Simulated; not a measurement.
Cu Kα1 powder pattern (kinematic, no thermal factors).
```tsv
2θ (°)	relative intensity
14.26	6
21.47	4
27.74	2
28.76	7
30.46	100
34.57	1
39.70	56
45.57	6
47.29	41
47.88	1
49.65	1
52.03	19
52.48	2
56.29	6
57.30	16
58.99	2
59.55	5
63.40	13
67.76	2
72.50	2
72.92	7
74.43	2
77.37	13
79.34	12
82.75	12
82.99	3
86.75	2
86.90	1
87.99	7
```

The pattern is computed from a structure relaxed with DFT PBE, scalar-relativistic, plane waves, PAW. Collinear spin, ending at 2.0 μB a primitive cell. Its elements are Mg, Ni, Se.

Question: Give the structure.

Answer: Mg3NiSe4.
Space group P-3m1 (No. 164). a = 3.842 Å, b = 3.842 Å, c = 12.408 Å, α = 90.00°, β = 90.00°, γ = 120.00°
| atom | site | symmetry | x | y | z |
| --- | --- | --- | --- | --- | --- |
| Mg | 1b | -3m. | 0.0000 | 0.0000 | 0.5000 |
| Mg | 2c | 3m. | 0.0000 | 0.0000 | 0.2389 |
| Ni | 1a | -3m. | 0.0000 | 0.0000 | 0.0000 |
| Se | 2d | 3m. | 0.3333 | 0.6667 | 0.1075 |
| Se | 2d | 3m. | 0.3333 | 0.6667 | 0.6306 |

A pattern alone doesn't exclude other cells with like lines; this is the one computed.

It was reached by relaxing an invented guess, and it needn't be the stable form of this composition.

Time and hardware: of two of the runs behind this (inputs of 8 atoms), the shorter needed 8 min of wall time and the longer 10 min, on one thread of Intel Xeon at 2.5 GHz (Skylake/Cascade Lake). Of these: PBE cell relaxation, 10 min. The hosts were shared, and the program was a development build.
